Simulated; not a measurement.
# BaO: a short molecular-dynamics run

Aim: set BaO (a slab, 4 atoms, not relaxed) in motion for 30 steps of 1 fs under a Langevin thermostat at 300 K, and see how temperature, energy and positions respond.

Method: DFT PBE, plane waves, PAW, scalar-relativistic, no spin polarisation.

## (1) The system as given

The cell holds 4 atoms (Ba2O2): a = 3.902 Å, b = 5.312 Å, c = 18.602 Å, α = 90.00°, β = 90.00°, γ = 92.09°.

Coordinates:

```xyz
4
Lattice="3.9017 0.0000 0.0000 -0.1937 5.3088 0.0000 0.0000 0.0000 18.6018" Properties=species:S:1:pos:R:3 pbc="T T T"
Ba    0.6398    1.2128    8.3381
Ba    2.6825    4.1753   10.2637
O     1.0101    4.1801    8.4702
O     2.8999    1.5198   10.2476
```

## (2) The run

Input file input.yaml:

```yaml
crystal:
  lattice:
    - [3.901686, 0.0, 0.0]
    - [-0.193711, 5.30881, 0.0]
    - [0.0, 0.0, 18.60175057]
  atoms:
    - { symbol: Ba, position: [0.175328, 0.228447, 0.44824037] }
    - { symbol: Ba, position: [0.726579, 0.786494, 0.55175963] }
    - { symbol: O, position: [0.29798, 0.787397, 0.45534499] }
    - { symbol: O, position: [0.757445, 0.286281, 0.55089632] }
kpoints:
  mp_grid: { grid: [4, 3, 1] }
magnetization:
  spin_polarized: false
scf:
  occupations: { method: cold, width: 0.15 }
hamiltonian:
  pseudopotentials: { kind: paw }
  xc: pbe
basis:
  ecutwfc: 420
md:
  timestep: 1.0
  n_steps: 30
  ensemble: nvt_langevin
  temperature: 300.0
  initial_velocities: maxwell_boltzmann
  seed: 109166
```

Run with:

```sh
> dft run input.yaml --threads 2 --pin off --max-ram 2560MiB --backend cpu --events-out ev --progress --plain --runs-dir out
```

The log of the run:

```text
Warning: md: disabling space-group detection — thermal motion breaks the input geometry's symmetry, so no spatial operation reduces the k-mesh or symmetrises the density; time reversal is kept, so that k and −k are solved as one point where they differ and the mesh holds both, and exact exchange and, on two spinor components, a DFT+U term hold to it where the run has them: on two components no moment then forms, and a state that bears one, which a typed moment (crystal.atoms[].spin; refused beside efield: under a hybrid functional) reaches, can lie lower, under hf by electronvolts; crystal.symmetry.detect: false (a key that needs symmetry detection or time reversal refuses this as the deck is read) with time_reversal: false beside it drops time reversal too
Warning: RAYON_NUM_THREADS=2 ignored (pool sized by the plan → 2); use --threads N
Engine: dft, aarch64-unknown-linux-gnu
Pseudopotentials: kind: paw
Pseudopotential: Ba, paw, valence charge 10, recommended cutoff 420 eV (normal), Ba.paw
Pseudopotential: O, paw, valence charge 6, recommended cutoff 420 eV (normal), O.paw
Functional definition: PBE
  parameter kappa = 0.804
  parameter beta = 0.06672455060314922
  exchange = pbe_x(kappa = kappa, mu = beta*pi^2/3)
  correlation = pbe_c(beta = beta)
Crystal: 4 atoms, lattice volume = 385.304 Å³
Basis set: ecut = 420 eV, 7531 PW (Γ), exchange–correlation on 54×72×250 points (8 copies of the dense FFT grid, shifted against one another)
Bands: 20, of which v1, the nominal top of the filled ones, is band 16 counted from 1 (15 counted from 0)
Symmetry: 1 space group operations
k-points: 7 of 12 (time reversal used)
Non-local potential: Ba, projectors of the file, l = 0: 3, l = 1: 2, l = 2: 2, l = 3: 2
Non-local potential: O, projectors of the file, l = 0: 2, l = 1: 2, l = 2: 1
PAW form: soft (Blöchl's): semilocal exchange-correlation on the pseudo side does not see the compensation charge
PAW one-centre angular grid: Ba, 194 points (default); XC on 64 Gauss nodes
PAW one-centre angular grid: O, 110 points (default); XC on 64 Gauss nodes
Initial density: superposition of atomic densities (neutral atoms: chi_scale 0, normalization atom), corrected by the library's trained network
Initial wavefunctions: pseudopotential atomic-orbital guess
Functional: x = pbe(κ = 0.804, μ = 0.2195149727645171), c = pbe(β = 0.06672455060314922)
SCF iter   1: F=—  HF=-13037.138643 eV  |F-HF|=—  |Δ(HF+E_count)|=         —  Δρ=1.06e-3  dr2=7.61e-3  ethr=1.77e-3  ⟨swp⟩=8.3  Hψ=972  notcnv=0
preconditioner: auto → Resta (q_TF=auto, 1.802 Å⁻¹)  ε∞=1.9  [insulator: Δε(μ)=1.482 eV  Ē_g=10.740 eV  σ=0.150 eV  W_gap=1.00  n_scr=38 (ndim 8)  ℏωp=10.0 eV  f_vac=0.696  D(μ)=-0.00/eV (n_scr^D=0)  ε∞_Penn≈1.9  vacuum switching on, ρ_ref=8.4e-3 e/Å³]
SCF iter   2: F=—  HF=-13037.141188 eV  |F-HF|=—  |Δ(HF+E_count)|=   2.54e-3  S|Δr|=  5.62e-10  Δρ=1.11e-3  dr2=5.05e-3  ethr=2.38e-5  ⟨swp⟩=2.1  Hψ=319  notcnv=0
SCF iter   3: F=—  HF=-13037.141285 eV  |F-HF|=—  |Δ(HF+E_count)|=   9.70e-5  S|Δr|=  5.28e-10  Δρ=4.87e-4  dr2=1.03e-3  ethr=1.58e-5  ⟨swp⟩=2.0  Hψ=231  notcnv=0
SCF iter   4: F=—  HF=-13037.141916 eV  |F-HF|=—  |Δ(HF+E_count)|=   6.31e-4  S|Δr|=  7.23e-11  Δρ=1.65e-4  dr2=1.44e-4  ethr=3.22e-6  ⟨swp⟩=2.0  Hψ=178  notcnv=0
SCF iter   5: F=—  HF=-13037.142124 eV  |F-HF|=—  |Δ(HF+E_count)|=   2.08e-4  S|Δr|=  5.17e-11  Δρ=6.16e-5  dr2=1.62e-5  ethr=4.50e-7  ⟨swp⟩=2.1  Hψ=195  notcnv=0
SCF iter   6: F=—  HF=-13037.142112 eV  |F-HF|=—  |Δ(HF+E_count)|=   1.23e-5  S|Δr|=  7.68e-13  Δρ=3.39e-5  dr2=4.62e-6  ethr=5.07e-8  ⟨swp⟩=2.0  Hψ=236  notcnv=0
SCF iter   7: F=—  HF=-13037.142110 eV  |F-HF|=—  |Δ(HF+E_count)|=   1.48e-6  S|Δr|=  2.15e-12  Δρ=7.86e-6  dr2=1.92e-7  ethr=1.44e-8  ⟨swp⟩=2.0  Hψ=173  notcnv=0
SCF iter   8: F=—  HF=-13037.142120 eV  |F-HF|=—  |Δ(HF+E_count)|=   1.01e-5  S|Δr|=  6.14e-13  Δρ=2.39e-6  dr2=1.77e-8  ethr=5.99e-10  ⟨swp⟩=2.9  Hψ=238  notcnv=0
SCF iter   9: F=-13037.142121 eV  HF=-13037.142121 eV  |F-HF|=3.13e-9  |Δ(HF+E_count)|=   5.65e-8  S|Δr|=  2.30e-13  Δρ=4.78e-7  dr2=7.70e-10  ethr=1.25e-11  ⟨swp⟩=5.0  Hψ=555  notcnv=0
SCF 1 converged in 9 iterations: F = -13037.142121 eV  dr2 = 7.70e-10
md step     0: t =     0.00 fs  T =   225.0 K  F+E_penalty+E_count = -13037.14212053 eV  E_kin = 0.116334 eV  (9 SCF iters)
Initial density: handed on by an earlier stage of this run
Initial wavefunctions: those handed on with the density
iter 1 solved again at ethr=1.68e-6 eV; its pass at ethr=3.10e-3 eV (dr2=5.37e-4 eV) is discarded
SCF iter   1: F=—  HF=-13037.134881 eV  |F-HF|=—  |Δ(HF+E_count)|=         —  Δρ=2.94e-4  dr2=5.85e-4  ethr=1.68e-6  ⟨swp⟩=2.1  Hψ=897  notcnv=0
preconditioner: auto → Resta (q_TF=auto, 1.802 Å⁻¹)  ε∞=1.9  [insulator: Δε(μ)=1.426 eV  Ē_g=10.736 eV  σ=0.150 eV  W_gap=1.00  n_scr=38 (ndim 8)  ℏωp=10.0 eV  f_vac=0.694  D(μ)=-0.00/eV (n_scr^D=0)  ε∞_Penn≈1.9  vacuum switching on, ρ_ref=8.4e-3 e/Å³]
SCF iter   2: F=—  HF=-13037.134688 eV  |F-HF|=—  |Δ(HF+E_count)|=   1.93e-4  S|Δr|=  2.28e-11  Δρ=1.34e-4  dr2=8.50e-5  ethr=1.68e-6  ⟨swp⟩=2.0  Hψ=182  notcnv=0
SCF iter   3: F=—  HF=-13037.134648 eV  |F-HF|=—  |Δ(HF+E_count)|=   3.94e-5  S|Δr|=  4.78e-11  Δρ=8.28e-5  dr2=2.79e-5  ethr=2.66e-7  ⟨swp⟩=2.9  Hψ=237  notcnv=0
SCF iter   4: F=—  HF=-13037.134646 eV  |F-HF|=—  |Δ(HF+E_count)|=   2.29e-6  S|Δr|=  3.78e-11  Δρ=4.14e-5  dr2=6.45e-6  ethr=8.72e-8  ⟨swp⟩=2.0  Hψ=231  notcnv=0
SCF iter   5: F=—  HF=-13037.134647 eV  |F-HF|=—  |Δ(HF+E_count)|=   7.35e-7  S|Δr|=  1.04e-11  Δρ=1.29e-5  dr2=6.04e-7  ethr=2.02e-8  ⟨swp⟩=2.0  Hψ=168  notcnv=0
SCF iter   6: F=—  HF=-13037.134651 eV  |F-HF|=—  |Δ(HF+E_count)|=   4.49e-6  S|Δr|=  1.31e-12  Δρ=5.33e-6  dr2=1.17e-7  ethr=1.89e-9  ⟨swp⟩=2.0  Hψ=233  notcnv=0
SCF iter   7: F=-13037.134651 eV  HF=-13037.134651 eV  |F-HF|=3.67e-9  |Δ(HF+E_count)|=   2.47e-9  S|Δr|=  1.15e-12  Δρ=1.19e-6  dr2=2.68e-9  ethr=1.25e-11  ⟨swp⟩=3.6  Hψ=593  notcnv=0
SCF 2 converged in 7 iterations: F = -13037.134651 eV  dr2 = 2.68e-9
md step     1: t =     1.00 fs  T =   197.2 K  F+E_penalty+E_count = -13037.13465116 eV  E_kin = 0.101980 eV  (7 SCF iters)
iter 1 solved again at ethr=1.48e-6 eV; its pass at ethr=3.10e-3 eV (dr2=4.75e-4 eV) is discarded
SCF iter   1: F=—  HF=-13037.130358 eV  |F-HF|=—  |Δ(HF+E_count)|=         —  Δρ=2.81e-4  dr2=5.16e-4  ethr=1.48e-6  ⟨swp⟩=2.1  Hψ=895  notcnv=0
preconditioner: auto → Resta (q_TF=auto, 1.802 Å⁻¹)  ε∞=1.9  [insulator: Δε(μ)=1.425 eV  Ē_g=10.737 eV  σ=0.150 eV  W_gap=1.00  n_scr=38 (ndim 8)  ℏωp=10.0 eV  f_vac=0.694  D(μ)=0.00/eV (n_scr^D=0)  ε∞_Penn≈1.9  vacuum switching on, ρ_ref=8.4e-3 e/Å³]
SCF iter   2: F=—  HF=-13037.130193 eV  |F-HF|=—  |Δ(HF+E_count)|=   1.66e-4  S|Δr|=  1.28e-11  Δρ=1.27e-4  dr2=7.69e-5  ethr=1.48e-6  ⟨swp⟩=2.0  Hψ=182  notcnv=0
SCF iter   3: F=—  HF=-13037.130153 eV  |F-HF|=—  |Δ(HF+E_count)|=   3.98e-5  S|Δr|=  4.41e-11  Δρ=6.21e-5  dr2=1.78e-5  ethr=2.40e-7  ⟨swp⟩=3.0  Hψ=238  notcnv=0
SCF iter   4: F=—  HF=-13037.130154 eV  |F-HF|=—  |Δ(HF+E_count)|=   1.25e-6  S|Δr|=  4.23e-11  Δρ=4.67e-5  dr2=9.04e-6  ethr=5.57e-8  ⟨swp⟩=2.0  Hψ=231  notcnv=0
SCF iter   5: F=—  HF=-13037.130153 eV  |F-HF|=—  |Δ(HF+E_count)|=   1.23e-6  S|Δr|=  1.14e-11  Δρ=1.66e-5  dr2=1.29e-6  ethr=2.83e-8  ⟨swp⟩=2.0  Hψ=168  notcnv=0
SCF iter   6: F=—  HF=-13037.130157 eV  |F-HF|=—  |Δ(HF+E_count)|=   3.79e-6  S|Δr|=  5.46e-12  Δρ=5.57e-6  dr2=1.40e-7  ethr=4.02e-9  ⟨swp⟩=2.0  Hψ=182  notcnv=0
SCF iter   7: F=—  HF=-13037.130157 eV  |F-HF|=—  |Δ(HF+E_count)|=   9.13e-9  S|Δr|=  1.38e-12  Δρ=1.37e-6  dr2=5.02e-9  ethr=4.38e-10  ⟨swp⟩=2.0  Hψ=181  notcnv=0
SCF iter   8: F=-13037.130157 eV  HF=-13037.130157 eV  |F-HF|=5.06e-10  |Δ(HF+E_count)|=   3.69e-9  S|Δr|=  7.69e-14  Δρ=4.20e-7  dr2=3.09e-10  ethr=1.25e-11  ⟨swp⟩=4.0  Hψ=503  notcnv=0
SCF 3 converged in 8 iterations: F = -13037.130157 eV  dr2 = 3.09e-10
md step     2: t =     2.00 fs  T =   209.5 K  F+E_penalty+E_count = -13037.13015656 eV  E_kin = 0.108308 eV  (8 SCF iters)
[... from here on, the SCF cycles and remarks between the steps are left out ...]
md step     3: t =     3.00 fs  T =   222.2 K  F+E_penalty+E_count = -13037.12758024 eV  E_kin = 0.114871 eV  (8 SCF iters)
md step     4: t =     4.00 fs  T =   206.8 K  F+E_penalty+E_count = -13037.12621805 eV  E_kin = 0.106937 eV  (8 SCF iters)
md step     5: t =     5.00 fs  T =   191.9 K  F+E_penalty+E_count = -13037.12657019 eV  E_kin = 0.099201 eV  (5 SCF iters)
md step     6: t =     6.00 fs  T =   204.5 K  F+E_penalty+E_count = -13037.12972122 eV  E_kin = 0.105731 eV  (5 SCF iters)
md step     7: t =     7.00 fs  T =   206.7 K  F+E_penalty+E_count = -13037.13631952 eV  E_kin = 0.106887 eV  (3 SCF iters)
md step     8: t =     8.00 fs  T =   235.2 K  F+E_penalty+E_count = -13037.14570274 eV  E_kin = 0.121625 eV  (6 SCF iters)
md step     9: t =     9.00 fs  T =   252.8 K  F+E_penalty+E_count = -13037.15658909 eV  E_kin = 0.130690 eV  (6 SCF iters)
md step    10: t =    10.00 fs  T =   290.2 K  F+E_penalty+E_count = -13037.16936387 eV  E_kin = 0.150043 eV  (7 SCF iters)
md step    11: t =    11.00 fs  T =   341.8 K  F+E_penalty+E_count = -13037.18473565 eV  E_kin = 0.176747 eV  (4 SCF iters)
md step    12: t =    12.00 fs  T =   391.9 K  F+E_penalty+E_count = -13037.20249993 eV  E_kin = 0.202636 eV  (4 SCF iters)
md step    13: t =    13.00 fs  T =   388.5 K  F+E_penalty+E_count = -13037.22167800 eV  E_kin = 0.200846 eV  (4 SCF iters)
md step    14: t =    14.00 fs  T =   424.2 K  F+E_penalty+E_count = -13037.24165870 eV  E_kin = 0.219338 eV  (5 SCF iters)
md step    15: t =    15.00 fs  T =   492.1 K  F+E_penalty+E_count = -13037.26370087 eV  E_kin = 0.254450 eV  (5 SCF iters)
md step    16: t =    16.00 fs  T =   520.6 K  F+E_penalty+E_count = -13037.28654627 eV  E_kin = 0.269145 eV  (4 SCF iters)
md step    17: t =    17.00 fs  T =   544.6 K  F+E_penalty+E_count = -13037.30981579 eV  E_kin = 0.281572 eV  (5 SCF iters)
md step    18: t =    18.00 fs  T =   580.7 K  F+E_penalty+E_count = -13037.33441891 eV  E_kin = 0.300228 eV  (6 SCF iters)
md step    19: t =    19.00 fs  T =   618.2 K  F+E_penalty+E_count = -13037.35927926 eV  E_kin = 0.319652 eV  (5 SCF iters)
md step    20: t =    20.00 fs  T =   721.3 K  F+E_penalty+E_count = -13037.38473101 eV  E_kin = 0.372961 eV  (8 SCF iters)
md step    21: t =    21.00 fs  T =   841.0 K  F+E_penalty+E_count = -13037.41143037 eV  E_kin = 0.434843 eV  (4 SCF iters)
md step    22: t =    22.00 fs  T =   829.3 K  F+E_penalty+E_count = -13037.43816071 eV  E_kin = 0.428795 eV  (4 SCF iters)
md step    23: t =    23.00 fs  T =   889.4 K  F+E_penalty+E_count = -13037.46456630 eV  E_kin = 0.459832 eV  (3 SCF iters)
md step    24: t =    24.00 fs  T =   927.4 K  F+E_penalty+E_count = -13037.49101329 eV  E_kin = 0.479479 eV  (5 SCF iters)
md step    25: t =    25.00 fs  T =  1016.4 K  F+E_penalty+E_count = -13037.51728905 eV  E_kin = 0.525515 eV  (6 SCF iters)
md step    26: t =    26.00 fs  T =  1011.1 K  F+E_penalty+E_count = -13037.54312016 eV  E_kin = 0.522763 eV  (5 SCF iters)
md step    27: t =    27.00 fs  T =   988.4 K  F+E_penalty+E_count = -13037.56732639 eV  E_kin = 0.511047 eV  (4 SCF iters)
md step    28: t =    28.00 fs  T =  1030.0 K  F+E_penalty+E_count = -13037.58986259 eV  E_kin = 0.532539 eV  (4 SCF iters)
md step    29: t =    29.00 fs  T =  1003.3 K  F+E_penalty+E_count = -13037.61152014 eV  E_kin = 0.518764 eV  (5 SCF iters)
iter 1 solved again at ethr=8.73e-6 eV; its pass at ethr=3.10e-3 eV (dr2=2.79e-3 eV) is discarded
SCF iter   1: F=—  HF=-13037.633387 eV  |F-HF|=—  |Δ(HF+E_count)|=         —  Δρ=6.02e-4  dr2=2.83e-3  ethr=8.73e-6  ⟨swp⟩=2.9  Hψ=920  notcnv=0
preconditioner: auto → Resta (q_TF=auto, 1.802 Å⁻¹)  ε∞=1.9  [insulator: Δε(μ)=1.805 eV  Ē_g=10.707 eV  σ=0.150 eV  W_gap=1.00  n_scr=38 (ndim 8)  ℏωp=10.0 eV  f_vac=0.698  D(μ)=-0.00/eV (n_scr^D=0)  ε∞_Penn≈1.9  vacuum switching on, ρ_ref=8.3e-3 e/Å³]
SCF iter   2: F=—  HF=-13037.632456 eV  |F-HF|=—  |Δ(HF+E_count)|=   9.31e-4  S|Δr|=    0.00e0  Δρ=2.90e-4  dr2=4.32e-4  ethr=8.73e-6  ⟨swp⟩=2.0  Hψ=182  notcnv=0
SCF iter   3: F=—  HF=-13037.632411 eV  |F-HF|=—  |Δ(HF+E_count)|=   4.48e-5  S|Δr|=    0.00e0  Δρ=3.24e-4  dr2=4.51e-4  ethr=1.35e-6  ⟨swp⟩=2.0  Hψ=238  notcnv=0
SCF iter   4: F=—  HF=-13037.632331 eV  |F-HF|=—  |Δ(HF+E_count)|=   8.02e-5  S|Δr|=    0.00e0  Δρ=6.65e-5  dr2=1.28e-5  ethr=1.35e-6  ⟨swp⟩=2.0  Hψ=229  notcnv=0
SCF iter   5: F=—  HF=-13037.632274 eV  |F-HF|=—  |Δ(HF+E_count)|=   5.69e-5  S|Δr|=    0.00e0  Δρ=2.05e-5  dr2=1.37e-6  ethr=3.99e-8  ⟨swp⟩=2.0  Hψ=199  notcnv=0
SCF iter   6: F=—  HF=-13037.632280 eV  |F-HF|=—  |Δ(HF+E_count)|=   5.59e-6  S|Δr|=    0.00e0  Δρ=1.24e-5  dr2=5.57e-7  ethr=4.27e-9  ⟨swp⟩=2.0  Hψ=231  notcnv=0
SCF iter   7: F=—  HF=-13037.632280 eV  |F-HF|=—  |Δ(HF+E_count)|=   3.52e-8  S|Δr|=    0.00e0  Δρ=3.25e-6  dr2=2.45e-8  ethr=1.74e-9  ⟨swp⟩=2.0  Hψ=180  notcnv=0
SCF iter   8: F=-13037.632280 eV  HF=-13037.632280 eV  |F-HF|=3.07e-9  |Δ(HF+E_count)|=   2.08e-8  S|Δr|=    0.00e0  Δρ=1.00e-6  dr2=2.01e-9  ethr=1.25e-11  ⟨swp⟩=5.0  Hψ=571  notcnv=0
SCF 31 converged in 8 iterations: F = -13037.632280 eV  dr2 = 2.01e-9
md step    30: t =    30.00 fs  T =  1029.1 K  F+E_penalty+E_count = -13037.63227963 eV  E_kin = 0.532098 eV  (8 SCF iters)
SCF converged after 8 iterations
Stability not checked: this state was not tested for a lower state beside it, because cold or Methfessel-Paxton smearing, or corrected tetrahedra, fill the levels in a way that the test cannot read (fill_not_monotonic; see scf.lower_state_search)
Free energy (F): -13037.632280 eV
Harris-Foulkes:  -13037.632280 eV  (|F-HF|=3.07e-9)
Internal energy: -13037.632280 eV  (E = F + TS)
E sigma→0 (E₀):  -13037.632280 eV
Fermi energy:    0.477987 eV
Step filling:    the computed levels leave a gap of 1.7887 eV = 11.9 smearing widths at the electron count; against every level under it full and every level over it empty, smearing changes F+E_penalty+E_count by +8.95e-20 meV and its σ→0 estimate by -1.84e-15 meV
--- Per-component energies (eV) ---
  E_band       = -319.810388
  E_kinetic    = 688.036549
  E_local      = -10435.436992  (includes V_loc(G=0)·N_el)
  E_nonlocal   = 210.792482
  E_hartree    = 4910.788232
  E_xc         = -486.381248
  E_vxc        = -463.010378  (∫ρ·V_xc dr)
  E_paw        = -10766.998928  (= ΣΔE_a)
  E_vpaw       = -141.773412  (= ΣTr[D̂ρ^β])
  E_aug_tail   = 0.004762  (compensation charges beyond the density's cutoff)
  E_ewald      = 2841.562865
  E_smearing   = 0.000000  (= −TS)
  E_closure    = -0.000000  (closes the sum)
  Σ components = -13037.632280   (vs F -13037.632280, Δ=0.00e0)
--- Forces (eV/Å), atoms counted from 1 ---
  atom   1  Ba     0.71758300     0.57322122    -0.03837441
  atom   2  Ba    -0.11308679    -0.65320197    -0.24192907
  atom   3  O     -0.16655496    -0.02465383     0.77824297
  atom   4  O     -0.43793920     0.10466457    -0.49794831
  max |Σ_I F_I| component: 3.00e-5 eV/Å
--- MD trajectory: 30 steps, t = 0.0 → 30.0 fs ---
  final state: T = 1029.1 K   F+E_penalty+E_count = -13037.63227963 eV   E_kin = 0.532098 eV
```

Wall time 61 s (2 threads of Arm Neoverse V1, shared host); peak memory 0.49 GiB.

## (3) Frames and traces

The trajectory, every 3 steps (energies from step 0); msd is the mean square displacement from the start, the centre of mass held:

| time (fs) | T (K) | potential energy change (meV/atom) | msd O (Å²) | msd Ba (Å²) |
| --- | --- | --- | --- | --- |
| 0.0 | 225 | 0.0 | 0.000 | 0.000 |
| 3.0 | 222 | 3.6 | 0.000 | 0.000 |
| 6.0 | 204 | 3.1 | 0.001 | 0.000 |
| 9.0 | 253 | -3.6 | 0.003 | 0.000 |
| 12.0 | 392 | -15.1 | 0.005 | 0.000 |
| 15.0 | 492 | -30.4 | 0.008 | 0.001 |
| 18.0 | 581 | -48.1 | 0.014 | 0.001 |
| 21.0 | 841 | -67.3 | 0.022 | 0.002 |
| 24.0 | 927 | -87.2 | 0.034 | 0.003 |
| 27.0 | 988 | -106.3 | 0.050 | 0.004 |
| 30.0 | 1029 | -122.5 | 0.071 | 0.005 |

time (fs), T (K) and a bar:
```
      0.0        225 #
      1.0        197 
      3.0        222 #
      4.0        207 #
      5.0        192 
      7.0        207 #
      8.0        235 ##
      9.0        253 ##
     10.0        290 ####
     12.0        392 #######
     13.0        388 #######
     14.0        424 ########
     16.0        521 ############
     17.0        545 #############
     18.0        581 ##############
     20.0        721 ###################
     21.0        841 #######################
     22.0        829 #######################
     23.0        889 #########################
     25.0       1016 ##############################
     26.0       1011 #############################
     27.0        988 #############################
     29.0       1003 #############################
     30.0       1029 ##############################
```

## (4) Positions and forces

Extended XYZ, with forces in eV/Å:

```xyz
4
Lattice="3.902 0.000 0.000 -0.194 5.309 0.000 0.000 0.000 18.602" Properties=species:S:1:pos:R:3:forces:R:3 pbc="T T T" time_fs=4.0 T=207 dE=0.0159
Ba    0.639    1.218    8.337    0.151    1.245    0.478
Ba    2.685    4.172   10.267   -0.088   -0.826    0.003
O     0.982    4.175    8.463   -0.103   -0.103    0.940
O     2.908    1.505   10.267    0.040   -0.315   -1.422
4
Lattice="3.902 0.000 0.000 -0.194 5.309 0.000 0.000 0.000 18.602" Properties=species:S:1:pos:R:3:forces:R:3 pbc="T T T" time_fs=8.0 T=235 dE=-0.0036
Ba    0.638    1.224    8.336    0.156    1.177    0.487
Ba    2.688    4.166   10.270   -0.119   -0.797   -0.045
O     0.958    4.169    8.466   -0.076   -0.100    0.981
O     2.917    1.485   10.270    0.039   -0.281   -1.423
4
Lattice="3.902 0.000 0.000 -0.194 5.309 0.000 0.000 0.000 18.602" Properties=species:S:1:pos:R:3:forces:R:3 pbc="T T T" time_fs=11.0 T=342 dE=-0.0426
Ba    0.638    1.230    8.335    0.175    1.121    0.477
Ba    2.690    4.160   10.273   -0.132   -0.770   -0.076
O     0.942    4.165    8.475   -0.070   -0.103    0.990
O     2.927    1.468   10.260    0.026   -0.248   -1.390
4
Lattice="3.902 0.000 0.000 -0.194 5.309 0.000 0.000 0.000 18.602" Properties=species:S:1:pos:R:3:forces:R:3 pbc="T T T" time_fs=15.0 T=492 dE=-0.1216
Ba    0.637    1.239    8.332    0.227    1.032    0.440
Ba    2.691    4.153   10.277   -0.140   -0.739   -0.122
O     0.920    4.156    8.496   -0.075   -0.098    0.982
O     2.942    1.442   10.233   -0.011   -0.194   -1.300
4
Lattice="3.902 0.000 0.000 -0.194 5.309 0.000 0.000 0.000 18.602" Properties=species:S:1:pos:R:3:forces:R:3 pbc="T T T" time_fs=19.0 T=618 dE=-0.2172
Ba    0.638    1.250    8.330    0.308    0.918    0.376
Ba    2.692    4.146   10.279   -0.133   -0.722   -0.157
O     0.905    4.139    8.522   -0.101   -0.073    0.947
O     2.955    1.411   10.194   -0.075   -0.123   -1.166
4
Lattice="3.902 0.000 0.000 -0.194 5.309 0.000 0.000 0.000 18.602" Properties=species:S:1:pos:R:3:forces:R:3 pbc="T T T" time_fs=22.0 T=829 dE=-0.2960
Ba    0.636    1.261    8.329    0.392    0.820    0.307
Ba    2.692    4.141   10.283   -0.126   -0.707   -0.188
O     0.893    4.124    8.547   -0.124   -0.053    0.912
O     2.960    1.388   10.157   -0.141   -0.061   -1.031
4
Lattice="3.902 0.000 0.000 -0.194 5.309 0.000 0.000 0.000 18.602" Properties=species:S:1:pos:R:3:forces:R:3 pbc="T T T" time_fs=26.0 T=1011 dE=-0.4010
Ba    0.634    1.276    8.329    0.536    0.695    0.163
Ba    2.695    4.132   10.287   -0.123   -0.683   -0.222
O     0.870    4.104    8.587   -0.145   -0.036    0.854
O     2.964    1.359   10.102   -0.268    0.023   -0.795
4
Lattice="3.902 0.000 0.000 -0.194 5.309 0.000 0.000 0.000 18.602" Properties=species:S:1:pos:R:3:forces:R:3 pbc="T T T" time_fs=30.0 T=1029 dE=-0.4902
Ba    0.631    1.291    8.330    0.718    0.573   -0.038
Ba    2.697    4.123   10.291   -0.113   -0.653   -0.242
O     0.850    4.085    8.631   -0.167   -0.025    0.778
O     2.965    1.331   10.041   -0.438    0.105   -0.498
```

## (5) Results

| quantity | value |
| --- | --- |
| length | 30 steps of 1 fs |
| temperature, first and last step | 225 and 1029 K |
| temperature, second half | mean 815 K, from 492 to 1030 K |
| potential energy, second half | -77 meV/atom from the start |
| mean square displacement, second half | O 0.032, Ba 0.002 Å² |

What this shows: Against a set 300 K the second half averages 815 K, going from 492 to 1029 K over that half; the potential energy of that half lies 77 meV/atom under the start, so the atoms have moved to lower-lying arrangements, and the energy set free heats the cell. No atom gets farther than 0.29 Å from its start, with the drift of the whole removed, against a typical distance of 2.4 Å between sites at the start. A run of 30 fs with 4 atoms shows the motion but fixes no equilibrium value.
